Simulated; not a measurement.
Computed with an electronic-structure code, DFT PBE, scalar-relativistic, plane waves, PAW. All cells share a 420 eV cutoff and Γ-centred k meshes spaced about 0.3 Å⁻¹ or finer (0.25 for metals, 2π included). No spin polarisation.

Relaxed structures of Li₅Ge₂N, with energies over the first row. Coordination counts Ge or Li atoms around N (for each partner element, those within 1.25 times its shortest distance or 1.15 times the sum of covalent radii, where it is the nearest in units of that sum or under 1.3; a plus sign parts groups by distance over the sum of covalent radii).

```csv
#,form,sites,V (Å³/atom),coordination,ΔE (meV/atom)
1,C2,"Li 2a, 4c, 4c; Ge 4c; N 2b",15.6,N 6,0
2,R-3m,"Li 6c, 6c, 3a; Ge 6c; N 3b",14.6,N 2+6,6
3,Pmmm,"Li 1a, 4v; Ge 1c, 1g; N 1b",15.5,N 6,9
4,P-3m1,"Li 2c, 2d, 1b; Ge 2d; N 1a",15.5,N 2+6,53
5,Immm,"Li 8l, 2b; Ge 4i; N 2a",16.5,N 6,58
```

A further structure, relaxed alike:

```cif
data_structure
_symmetry_space_group_name_H-M 'P 1'
_symmetry_Int_Tables_number 1
_cell_length_a 4.6788
_cell_length_b 2.9510
_cell_length_c 8.5597
_cell_angle_alpha 90.000
_cell_angle_beta 99.165
_cell_angle_gamma 90.000
_cell_volume 116.68
loop_
_atom_site_label
_atom_site_type_symbol
_atom_site_fract_x
_atom_site_fract_y
_atom_site_fract_z
_atom_site_occupancy
Li1 Li 0.84271 0.00000 0.33519 1
Li2 Li 0.13400 0.50000 0.92698 1
Li3 Li 0.36423 0.50000 0.44152 1
Li4 Li 0.46338 0.00000 0.71665 1
Li5 Li 0.73756 0.00000 0.04645 1
Ge1 Ge 0.92641 0.50000 0.62148 1
Ge2 Ge 0.28460 0.00000 0.17588 1
N1 N 0.00311 0.50000 0.15385 1
```

Q: Place it among the others.

A: It is the lowest, 25 meV/atom below row 1, with space group Pm (No. 6) and 14.6 Å³/atom. Counting Ge or Li atoms around N, this cell has N 7 and row 1 has N 6. Li on its first site has 2 N at 2.35 Å, 1 Li at 2.44 Å, 4 Ge at 2.65–2.83 Å and 6 Li at 2.87–2.95 Å; around Li on its second site lie 1 N at 2.13 Å, 3 Ge at 2.60–2.64 Å, 2 Li at 2.70 Å and 4 Li at 2.95 Å; around Ge on its first site lie 9 Li at 2.64–2.92 Å and 2 Ge at 2.95 Å; N has 2 Ge at 1.97 Å, 3 Li at 2.05–2.13 Å, 2 Li at 2.35 Å and 1 Li at 2.76 Å; 4 more sites not described.

The k mesh leaves some 4 meV/atom of noise in the energy of each metallic cell. With atoms moved at random, the further cell (by 57 meV/atom) fell into a lower structure and row 1 and row 2 came back. Row 3, row 4 and row 5 had no clear such test and can be saddle points. Some structure types and database cells were kept out of the candidates from the start, so a known form may be missing.

Wall times, where recorded: PBE cell relaxation (6 runs, 8 atoms), 33 s to 14 min each on one thread; PBE phonon run, 15 min on 3 threads. They ran on AMD EPYC 9R45 (Zen 5). Launch command of the longest: `dft run input.yaml --threads 3 --pin off --max-ram 7680MiB --backend cpu --events-out ev --progress --plain --runs-dir out`. This isn't a like-for-like benchmark. The hosts were shared, and the program was a development build.
